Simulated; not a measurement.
# PbSe(001) slab, 2 layers: phonons and vibrational spectra

Wanted: phonon frequencies of PbSe(001) slab, 2 layers and what follows from them.

Method: DFT LDA, scalar-relativistic, plane waves, PAW; PAW set soft_1.

**1. The starting structure**

The cell holds 4 atoms: 2 Pb and 2 Se. Cell: a = 4.327 Å, b = 4.327 Å, c = 16.060 Å, α = 90.0°, β = 90.0°, γ = 90.0°. Vacuum lies along c.

**2. Rough relaxation**

A rough relaxation comes first, because large forces or stress need no tight tolerances yet.

The program solves this slab on a cell height of its own, 29.9 Å, in place of the one typed.

The input, input.yaml:

```yaml
crystal:
  lattice:
    - [3.06, 3.06, 0.0]
    - [-3.06, 3.06, 0.0]
    - [0.0, 0.0, 16.06]
  atoms:
    - { symbol: Pb, position: [0.0, 0.0, 0.404732] }
    - { symbol: Pb, position: [0.5, 0.5, 0.595268] }
    - { symbol: Se, position: [0.5, 0.5, 0.404732] }
    - { symbol: Se, position: [0.0, 0.0, 0.595268] }
  periodic: [true, true, false]
kpoints:
  mp_grid: { grid: [6, 6, 1] }
hamiltonian:
  xc: lda
  pseudopotentials: { kind: paw, paw: { folder: soft_1 }, xc_functional: pbe }
scf:
  occupations: { method: gaussian, width: 0.1 }
output:
  forces: true
  stress: true
  eigenvalues: true
relax:
  adjacent_minimum: "off"
  f_tol: 0.05
  max_steps: 80
  cell: { stress_2d_tol: 0.02 }
```

Started as:

```bash
> dft run input.yaml --threads 8 --pin off --max-ram 16384MiB --backend cpu --events-out ev --progress --plain --runs-dir out
```

Numbers of over 12 decimals in the logs are rounded to 6 here.

What it wrote:

```text
[...]
F+E_penalty+E_count = -33976.29901830 eV   max|allowed force component| = 5.354e-4 eV/Å   (the final SCF, on the basis selected at the relaxed cell)
  cell:  # Å, volume = 547.6141 Å³
    - [3.025112, 3.025112, 0.0]
    - [-3.025112, 3.025112, 0.0]
    - [0.0, 0.0, 29.920016]
  atoms:
    - { symbol: Pb, position: [0, 0, 0.222689] }
    - { symbol: Pb, position: [0.5, 0.5, 0.314076] }
    - { symbol: Se, position: [0.5, 0.5, 0.221420] }
    - { symbol: Se, position: [0, 0, 0.315344] }
[key lines of the parts left out:]
SCF converged after 6 iterations
Free energy (F): -33976.299018 eV
Fermi energy:    -4.022159 eV
P = ½ c Tr σ = -0.0084 N/m
```

Run time: 16 s. Hardware: 8 threads of Arm Neoverse V1, shared host; peak memory 1.3 GiB.

Step by step:

```csv
step,energy less that of the first step (eV),largest force component (eV/Å),volume (Å³)
1,0.0000,0.8420,560.32
2,-0.2892,0.2152,548.29
3,-0.2927,0.1281,547.27
4,-0.2965,0.0084,548.30
5,-0.2966,0.0005,547.61
6*,-0.2963,0.0005,547.61
```

Relaxation steps marked * repeat the geometry before them on a plane-wave basis chosen anew for their cell, so energy and pressure can jump there.

The run keeps the 16 symmetry operations that it works with, so distortions that break them were not tested.

```csv
cell as run,before,after,change
a (Å),4.327,4.278,-1.1 %
b (Å),4.327,4.278,-1.1 %
```

The atoms that moved most (Å, along periodic axes as changes of fractional coordinates times the final cell, across vacuum about the mean position):

```csv
atom,dx,dy,dz,length
Pb1,0.000,0.000,0.163,0.163
Pb2,0.000,0.000,-0.163,0.163
Se4,0.000,0.000,-0.125,0.125
Se3,0.000,0.000,0.125,0.125
```

The relaxed structure:

```cif
data_structure
_symmetry_space_group_name_H-M 'P 1'
_symmetry_Int_Tables_number 1
_cell_length_a 4.2782
_cell_length_b 4.2782
_cell_length_c 29.9200
_cell_angle_alpha 90.000
_cell_angle_beta 90.000
_cell_angle_gamma 90.000
_cell_volume 547.61
loop_
_atom_site_label
_atom_site_type_symbol
_atom_site_fract_x
_atom_site_fract_y
_atom_site_fract_z
_atom_site_occupancy
Pb1 Pb 0.00000 0.00000 0.22269 1
Pb2 Pb 0.50000 0.50000 0.31408 1
Se3 Se 0.50000 0.50000 0.22142 1
Se4 Se 0.00000 0.00000 0.31534 1
```

Numbers from this step:

* gap on the k-mesh: 1.608 eV
* direct gap on mesh: 1.608 eV
* area per atom: 4.576 Å²

The relaxation ends with a largest force component of 5.3e-4 eV/Å.

**3. Bringing the structure to rest**

The cell and atoms are relaxed, since residual forces and stress would shift the frequencies.

The input, input.yaml:

```yaml
crystal:
  lattice:
    - [3.0251115445, 3.0251115445, 0.0]
    - [-3.0251115445, 3.0251115445, 0.0]
    - [0.0, 0.0, 29.92001632]
  atoms:
    - { symbol: Pb, position: [0.0, 0.0, 0.2226888621] }
    - { symbol: Pb, position: [0.5, 0.5, 0.314075551] }
    - { symbol: Se, position: [0.5, 0.5, 0.2214199345] }
    - { symbol: Se, position: [0.0, 0.0, 0.3153444786] }
  periodic: [true, true, false]
kpoints:
  mp_grid: { grid: [6, 6, 1] }
hamiltonian:
  xc: lda
  pseudopotentials: { kind: paw, paw: { folder: soft_1 }, xc_functional: pbe }
scf:
  occupations: { method: gaussian, width: 0.02 }
output:
  forces: true
  stress: true
  eigenvalues: true
  write_density: true
  write_potential: true
  elf: true
  volumetric_format: npy
relax:
  adjacent_minimum: "off"
  f_tol: 0.005
  max_steps: 80
  cell: { stress_2d_tol: 0.02 }
```

What it wrote:

```text
[...]
Crystal: 4 atoms, lattice volume = 547.614 Å³
Basis set: ecut = 420 eV, 10675 PW (Γ)
Bands: 36, of which v1, the nominal top of the filled ones, is band 30 counted from 1 (29 counted from 0)
Symmetry: 16 space group operations
[...]
k-points: 10 of 36
[...]
SCF iter   1: F=—  HF=-33977.072862 eV  |F-HF|=—  |Δ(HF+E_count)|=         —  Δρ=1.36e-2  dr2=2.47e0  ethr=3.10e-3  ⟨swp⟩=15.6  Hψ=2341  notcnv=0  defer=1
[...]
SCF iter  10: F=-33976.299018 eV  HF=-33976.299018 eV  |F-HF|=4.15e-10  |Δ(HF+E_count)|=   2.84e-9  Δρ=1.90e-7  dr2=1.55e-10  ethr=2.14e-11  ⟨swp⟩=8.9  Hψ=2431  notcnv=0
SCF 1 converged in 10 iterations: F = -33976.299018 eV  dr2 = 1.55e-10
[...]
relax step   1: F+E_penalty+E_count = -33976.29901830 eV  Δ(F+E_penalty+E_count) = +0.000e0 eV  max|allowed force component| = 5.343e-4 eV/Å  Δτ_max = 0.0000 Å  P = -0.008 N/m  Ω = 547.614 Å³  fix = [c, alpha, beta]  reactions: c +0.000 N/m  (10 SCF iters, dr2 threshold 1.00e-7 eV, accepted)
[...]
SCF iter   8: F=-33976.299018 eV  HF=-33976.299018 eV  |F-HF|=8.73e-11  |Δ(HF+E_count)|=  8.00e-11  Δρ=1.65e-8  dr2=1.08e-12  ethr=1.00e-12  ⟨swp⟩=10.2  Hψ=2465  notcnv=0
SCF 2 converged in 8 iterations: F = -33976.299018 eV  dr2 = 1.08e-12
relax step   2: F+E_penalty+E_count = -33976.29901830 eV  Δ(F+E_penalty+E_count) = -3.056e-10 eV  max|allowed force component| = 5.355e-4 eV/Å  Δτ_max = 0.0000 Å  P = -0.008 N/m  Ω = 547.614 Å³  fix = [c, alpha, beta]  reactions: c +0.000 N/m  stress off target by 8.40e-3 N/m on what of the cell is left free  SCF on the basis re-selected at this cell (its energy is not comparable with the rows above)  (8 SCF iters)
basis re-selected at this cell: Δ(F+E_penalty+E_count) = -3.056e-10 eV, ΔP = +0.000 N/m vs the last step (what re-selecting the basis moved, of the pressure what is left beyond the Pulay correction that the steps carried, after the strain that the cell walked since its last selection, with what the two solves' SCF thresholds leave and, on support functions, any second-order correction that the steps lacked; it is no  [...]
WARN: The output density's exchange-correlation potential varies sharply where the density is thin. Do not read a vacuum level from v_tot or v_xc, or from such a field of the output density. On a cell that repeats whose density bears no net charge and no dipole along the vacuum's axis use v_es (v_loc + v_h of the components); under efield.dipole_correction with no amplitude use v_es + v_field, which holds any externa [...]
SCF converged after 8 iterations
Free energy (F): -33976.299018 eV
[...]
Internal energy: -33976.299018 eV  (E = F + TS)
E sigma→0 (E₀):  -33976.299018 eV
Fermi energy:    -4.022161 eV
[...]
--- Forces (eV/Å), atoms counted from 1 ---
  atom   1  Pb     0.00000000    -0.00000000    -0.00053551
  atom   2  Pb     0.00000000    -0.00000000     0.00053551
  atom   3  Se    -0.00000000    -0.00000000     0.00011747
  atom   4  Se    -0.00000000    -0.00000000    -0.00011747
  max |Σ_I F_I| component: 2.68e-22 eV/Å
--- 2D stress c σ (N/m, compression-positive) ---
       -0.008399       0.000000       0.000000
        0.000000      -0.008399       0.000000
        0.000000       0.000000       0.000000
  P = ½ c Tr σ = -0.0084 N/m
--- Band table (eV; the first three rows and the last of 10) ---
  k-point 0: bands = [... 26 lower, -7.4254, -6.3299, -6.3299, -5.2633, -2.8426, -0.5229 (-0.5255°), -0.3472 (-0.3472°), 0.1133 (-0.0086°?), ... 2 higher]
  k-point 1: bands = [... 26 lower, -7.0530, -6.1334, -5.8429, -5.3289, -2.8582, -1.1214 (-1.1213°), -0.5642 (-0.5642°), -0.3802 (-0.3802°), ... 2 higher]
  k-point 2: bands = [... 26 lower, -6.3685, -5.7125, -5.5459, -4.8699, -2.9044, -2.6843, -1.9908, -1.6542, ... 2 higher]
  k-point 9: bands = [... 26 lower, -7.8838, -7.8838, -6.2969, -6.2969, -1.0490, -1.0490, 0.2853, 0.2853, ... 2 higher]
  ° read free of the cell's end (the report's vacuum.weakly_bound_levels)
[...]
--- Relaxed structure (1 steps of the walk, 1 accepted, 1 SCFs on fresh bases) ---
[...]
cell:  # Å, volume = 547.6141 Å³
    - [3.0251115445, 3.0251115445, 0.0]
    - [-3.0251115445, 3.0251115445, 0.0]
    - [0.0, 0.0, 29.92001632]
  atoms:
    - { symbol: Pb, position: [0.0, 0.0, 0.2226888621] }
    - { symbol: Pb, position: [0.5, 0.5, 0.314076] }
    - { symbol: Se, position: [0.5, 0.5, 0.2214199345] }
    - { symbol: Se, position: [0.0, 0.0, 0.3153444786] }
```

The job ended after 7.2 s (8 threads; peak memory 1.3 GiB).

Little changed from the start: no atom moved by 0.005 Å and no cell edge by 0.1 %.

ELF in the ac plane at fractional y = 0.000, with atoms of Pb and Se within 0.2 Å of it. It is the smooth field of the valence electrons, not physical close to the nuclei.

Ten even steps from '_' (0.00) to '@' (0.76), each cell a mean:
```
____________________________
____________________________
____________________________
____________________________
____________________________
____________________________
____________________________
____________________________
____________________________
____________________________
____________________________
____________________________
____________________________
____________________________
--::::..______________..::--
@@@@@@##++..______--**%%@@@@
==**@@@@##--..__..++%%@@%%++
****++==::..______..--==++**
..::++++--..____..::==++==..
******==::________..--++****
::::..__________________..::
____________________________
____________________________
____________________________
```
Columns run along a (4.3 Å), rows up along c (29.9 Å). Atoms in or near the plane, at fractional coordinates: Pb at (0.00, 0.22), Se at (0.00, 0.32).

Electrostatic potential energy in the ac plane at fractional y = 0.000, with atoms of Pb and Se within 0.2 Å of it. With pseudopotentials it is smooth inside the atoms' cores, unlike the true potential.

Ten even steps from '_' (-23 eV) to '@' (0 eV), each cell a mean:
```
@@@@@@@@@@@@@@@@@@@@@@@@@@@@
@@@@@@@@@@@@@@@@@@@@@@@@@@@@
@@@@@@@@@@@@@@@@@@@@@@@@@@@@
@@@@@@@@@@@@@@@@@@@@@@@@@@@@
@@@@@@@@@@@@@@@@@@@@@@@@@@@@
@@@@@@@@@@@@@@@@@@@@@@@@@@@@
@@@@@@@@@@@@@@@@@@@@@@@@@@@@
@@@@@@@@@@@@@@@@@@@@@@@@@@@@
@@@@@@@@@@@@@@@@@@@@@@@@@@@@
@@@@@@@@@@@@@@@@@@@@@@@@@@@@
@@@@@@@@@@@@@@@@@@@@@@@@@@@@
@@@@@@@@@@@@@@@@@@@@@@@@@@@@
@@@@@@@@@@@@@@@@@@@@@@@@@@@@
@@@@@@@@@@@@@@@@@@@@@@@@@@@@
@@@@@@@@@@@@@@@@@@@@@@@@@@@@
++++##%%@@@@@@@@@@@@@@%%**++
##==..++%%@@@@@@@@@@##--..**
--==**%%@@@@@@@@@@@@%%##++==
______::##%%@@@@@@%%++______
====**##%%@@@@@@@@@@%%##++==
@@@@@@@@@@@@@@@@@@@@@@@@@@@@
@@@@@@@@@@@@@@@@@@@@@@@@@@@@
@@@@@@@@@@@@@@@@@@@@@@@@@@@@
@@@@@@@@@@@@@@@@@@@@@@@@@@@@
```
Columns run along a (4.3 Å; values clipped at the 3rd and 97th percentile), rows up along c (29.9 Å). Atoms in or near the plane, at fractional coordinates: Pb at (0.00, 0.22), Se at (0.00, 0.32).

Valence density in the ac plane at fractional y = 0.000, with atoms of Pb and Se within 0.2 Å of it. It is the smooth field of the valence electrons, not physical close to the nuclei.

Values in e/Å³, 24 rows by 14 columns, each cell a mean:
```
 0  0  0  0  0  0  0  0  0  0  0  0  0  0
 0  0  0  0  0  0  0  0  0  0  0  0  0  0
 0  0  0  0  0  0  0  0  0  0  0  0  0  0
 0  0  0  0  0  0  0  0  0  0  0  0  0  0
 0  0  0  0  0  0  0  0  0  0  0  0  0  0
 0  0  0  0  0  0  0  0  0  0  0  0  0  0
 0  0  0  0  0  0  0  0  0  0  0  0  0  0
 0  0  0  0  0  0  0  0  0  0  0  0  0  0
 0  0  0  0  0  0  0  0  0  0  0  0  0  0
 0  0  0  0  0  0  0  0  0  0  0  0  0  0
 0  0  0  0  0  0  0  0  0  0  0  0  0  0
 0  0  0  0  0  0  0  0  0  0  0  0  0  0
 0  0  0  0  0  0  0  0  0  0  0  0  0  0
 0  0  0  0  0  0  0  0  0  0  0  0  0  0
 0  0  0  0  0  0  0  0  0  0  0  0  0  0
 1  1  0  0  0  0  0  0  0  0  0  0  0  1
24  9  1  0  0  0  0  0  0  0  0  1  3 14
 1  1  0  0  0  0  0  0  0  0  0  0  0  1
 6  4  2  1  0  0  0  0  0  0  0  1  3  5
 1  1  0  0  0  0  0  0  0  0  0  0  0  1
 0  0  0  0  0  0  0  0  0  0  0  0  0  0
 0  0  0  0  0  0  0  0  0  0  0  0  0  0
 0  0  0  0  0  0  0  0  0  0  0  0  0  0
 0  0  0  0  0  0  0  0  0  0  0  0  0  0
```
Columns run along a (4.3 Å), rows up along c (29.9 Å). Atoms in or near the plane, at fractional coordinates: Pb at (0.00, 0.22), Se at (0.00, 0.32).

**4. Tight relaxation**

Phonons need a cell at rest on their own settings, so the relaxation is repeated with tight tolerances on forces and stress on the k mesh and occupations of the first response run.

input.yaml: that of step 3 with these lines changed.

```diff
@@ -12,3 +12,3 @@
 kpoints:
-  mp_grid: { grid: [6, 6, 1] }
+  mp_grid: { grid: [8, 8, 1] }
 hamiltonian:
@@ -17,3 +17,3 @@
 scf:
-  occupations: { method: gaussian, width: 0.02 }
+  occupations: { method: fixed }
 output:
@@ -28,4 +28,4 @@
   adjacent_minimum: "off"
-  f_tol: 0.005
-  max_steps: 80
-  cell: { stress_2d_tol: 0.02 }
+  f_tol: 0.001
+  max_steps: 60
+  cell: { stress_2d_tol: 0.002 }
```

What it wrote:

```text
[...]
Crystal: 4 atoms, lattice volume = 547.614 Å³
Basis set: ecut = 420 eV, 10675 PW (Γ)
Bands: 36, of which v1, the nominal top of the filled ones, is band 30 counted from 1 (29 counted from 0)
Symmetry: 16 space group operations
[...]
k-points: 15 of 64
[...]
--- Relaxed structure (4 steps of the walk, 4 accepted, 1 SCFs on fresh bases) ---
[...]
cell:  # Å, volume = 547.9125 Å³
    - [3.025936, 3.025936, 0.0]
    - [-3.025936, 3.025936, 0.0]
    - [0.0, 0.0, 29.92001632]
  atoms:
    - { symbol: Pb, position: [0, 0, 0.222635] }
    - { symbol: Pb, position: [0.5, 0.5, 0.314130] }
    - { symbol: Se, position: [0.5, 0.5, 0.221469] }
    - { symbol: Se, position: [0, 0, 0.315295] }
[key lines of the parts left out:]
SCF converged after 8 iterations
Free energy (F): -33976.292753 eV
Fermi energy:    -4.649119 eV
P = ½ c Tr σ = 0.0010 N/m
```

Elapsed: 19 s, on 8 threads; peak memory 1.3 GiB.

Little changed from the start: no atom moved by 0.005 Å and no cell edge by 0.1 %.

Numbers from this step:

```yaml
gap_on_the_k_mesh: 1.403 eV
direct_gap_on_mesh: 1.403 eV
area_per_atom: 4.578 Å²
```

ELF in the ac plane at fractional y = 0.000, with atoms of Pb and Se within 0.2 Å of it. It is the smooth field of the valence electrons, not physical close to the nuclei.

Values, 24 rows by 14 columns, each cell a mean:
```
0.00 0.00 0.00 0.00 0.00 0.00 0.00 0.00 0.00 0.00 0.00 0.00 0.00 0.00
0.00 0.00 0.00 0.00 0.00 0.00 0.00 0.00 0.00 0.00 0.00 0.00 0.00 0.00
0.00 0.00 0.00 0.00 0.00 0.00 0.00 0.00 0.00 0.00 0.00 0.00 0.00 0.00
0.00 0.00 0.00 0.00 0.00 0.00 0.00 0.00 0.00 0.00 0.00 0.00 0.00 0.00
0.00 0.00 0.00 0.00 0.00 0.00 0.00 0.00 0.00 0.00 0.00 0.00 0.00 0.00
0.00 0.00 0.00 0.00 0.00 0.00 0.00 0.00 0.00 0.00 0.00 0.00 0.00 0.00
0.00 0.00 0.00 0.00 0.00 0.00 0.00 0.00 0.00 0.00 0.00 0.00 0.00 0.00
0.00 0.00 0.00 0.00 0.00 0.00 0.00 0.00 0.00 0.00 0.00 0.00 0.00 0.00
0.00 0.00 0.00 0.00 0.00 0.00 0.00 0.00 0.00 0.00 0.00 0.00 0.00 0.00
0.00 0.00 0.00 0.00 0.00 0.00 0.00 0.00 0.00 0.00 0.00 0.00 0.00 0.00
0.00 0.00 0.00 0.00 0.00 0.00 0.00 0.00 0.00 0.00 0.00 0.00 0.00 0.00
0.00 0.00 0.00 0.00 0.00 0.00 0.00 0.00 0.00 0.00 0.00 0.00 0.00 0.00
0.00 0.00 0.00 0.00 0.00 0.00 0.00 0.00 0.00 0.00 0.00 0.00 0.00 0.00
0.01 0.01 0.00 0.00 0.00 0.00 0.00 0.00 0.00 0.00 0.00 0.00 0.01 0.01
0.25 0.22 0.16 0.09 0.04 0.01 0.00 0.00 0.01 0.02 0.06 0.12 0.19 0.23
0.75 0.75 0.72 0.60 0.39 0.15 0.05 0.03 0.07 0.23 0.48 0.66 0.74 0.75
0.33 0.51 0.74 0.74 0.61 0.29 0.10 0.06 0.14 0.42 0.67 0.76 0.67 0.43
0.49 0.48 0.43 0.33 0.20 0.09 0.04 0.03 0.05 0.12 0.25 0.37 0.45 0.49
0.09 0.17 0.39 0.40 0.27 0.13 0.07 0.06 0.08 0.18 0.32 0.43 0.31 0.13
0.50 0.50 0.47 0.35 0.19 0.07 0.03 0.03 0.04 0.10 0.25 0.40 0.49 0.51
0.22 0.18 0.11 0.04 0.01 0.01 0.00 0.00 0.00 0.01 0.02 0.06 0.14 0.20
0.00 0.00 0.00 0.00 0.00 0.00 0.00 0.00 0.00 0.00 0.00 0.00 0.00 0.00
0.00 0.00 0.00 0.00 0.00 0.00 0.00 0.00 0.00 0.00 0.00 0.00 0.00 0.00
0.00 0.00 0.00 0.00 0.00 0.00 0.00 0.00 0.00 0.00 0.00 0.00 0.00 0.00
```
Columns run along a (4.3 Å), rows up along c (29.9 Å). Atoms in or near the plane, at fractional coordinates: Pb at (0.00, 0.22), Se at (0.00, 0.32).

Electrostatic potential energy in the ac plane at fractional y = 0.000, with atoms of Pb and Se within 0.2 Å of it. With pseudopotentials it is smooth inside the atoms' cores, unlike the true potential.

Ten even steps from '_' (-23 eV) to '@' (0 eV), each cell a mean:
```
@@@@@@@@@@@@@@@@@@@@@@@@@@@@
@@@@@@@@@@@@@@@@@@@@@@@@@@@@
@@@@@@@@@@@@@@@@@@@@@@@@@@@@
@@@@@@@@@@@@@@@@@@@@@@@@@@@@
@@@@@@@@@@@@@@@@@@@@@@@@@@@@
@@@@@@@@@@@@@@@@@@@@@@@@@@@@
@@@@@@@@@@@@@@@@@@@@@@@@@@@@
@@@@@@@@@@@@@@@@@@@@@@@@@@@@
@@@@@@@@@@@@@@@@@@@@@@@@@@@@
@@@@@@@@@@@@@@@@@@@@@@@@@@@@
@@@@@@@@@@@@@@@@@@@@@@@@@@@@
@@@@@@@@@@@@@@@@@@@@@@@@@@@@
@@@@@@@@@@@@@@@@@@@@@@@@@@@@
@@@@@@@@@@@@@@@@@@@@@@@@@@@@
@@@@@@@@@@@@@@@@@@@@@@@@@@@@
++++##%%@@@@@@@@@@@@@@%%**++
##==..++%%@@@@@@@@@@##--..**
--==**%%@@@@@@@@@@@@%%##++==
______::##%%@@@@@@%%++______
====**##%%@@@@@@@@@@%%##++==
@@@@@@@@@@@@@@@@@@@@@@@@@@@@
@@@@@@@@@@@@@@@@@@@@@@@@@@@@
@@@@@@@@@@@@@@@@@@@@@@@@@@@@
@@@@@@@@@@@@@@@@@@@@@@@@@@@@
```
Columns run along a (4.3 Å; values clipped at the 3rd and 97th percentile), rows up along c (29.9 Å). Atoms in or near the plane, at fractional coordinates: Pb at (0.00, 0.22), Se at (0.00, 0.32).

Valence density in the ac plane at fractional y = 0.000, with atoms of Pb and Se within 0.2 Å of it. It is the smooth field of the valence electrons, not physical close to the nuclei.

Values in e/Å³, 24 rows by 14 columns, each cell a mean:
```
 0  0  0  0  0  0  0  0  0  0  0  0  0  0
 0  0  0  0  0  0  0  0  0  0  0  0  0  0
 0  0  0  0  0  0  0  0  0  0  0  0  0  0
 0  0  0  0  0  0  0  0  0  0  0  0  0  0
 0  0  0  0  0  0  0  0  0  0  0  0  0  0
 0  0  0  0  0  0  0  0  0  0  0  0  0  0
 0  0  0  0  0  0  0  0  0  0  0  0  0  0
 0  0  0  0  0  0  0  0  0  0  0  0  0  0
 0  0  0  0  0  0  0  0  0  0  0  0  0  0
 0  0  0  0  0  0  0  0  0  0  0  0  0  0
 0  0  0  0  0  0  0  0  0  0  0  0  0  0
 0  0  0  0  0  0  0  0  0  0  0  0  0  0
 0  0  0  0  0  0  0  0  0  0  0  0  0  0
 0  0  0  0  0  0  0  0  0  0  0  0  0  0
 0  0  0  0  0  0  0  0  0  0  0  0  0  0
 1  1  0  0  0  0  0  0  0  0  0  0  0  1
24  9  1  0  0  0  0  0  0  0  0  1  3 14
 1  1  0  0  0  0  0  0  0  0  0  0  0  1
 6  4  2  1  0  0  0  0  0  0  0  1  3  5
 1  1  0  0  0  0  0  0  0  0  0  0  0  1
 0  0  0  0  0  0  0  0  0  0  0  0  0  0
 0  0  0  0  0  0  0  0  0  0  0  0  0  0
 0  0  0  0  0  0  0  0  0  0  0  0  0  0
 0  0  0  0  0  0  0  0  0  0  0  0  0  0
```
Columns run along a (4.3 Å), rows up along c (29.9 Å). Atoms in or near the plane, at fractional coordinates: Pb at (0.00, 0.22), Se at (0.00, 0.32).

The largest force component left is 0.19 meV/Å, within the tolerances set.

(Part 1 of 2 ends here.)

[Logs are printed without paths, hosts, clocks, repeated set-up lines and the standing remarks that a program may print on its own settings, such as how far it seeks lower states.]

[Hosts, paths, dates, database ids (printed as entryN), source tags and the programs' standing remarks are cut or masked in the printed files.]
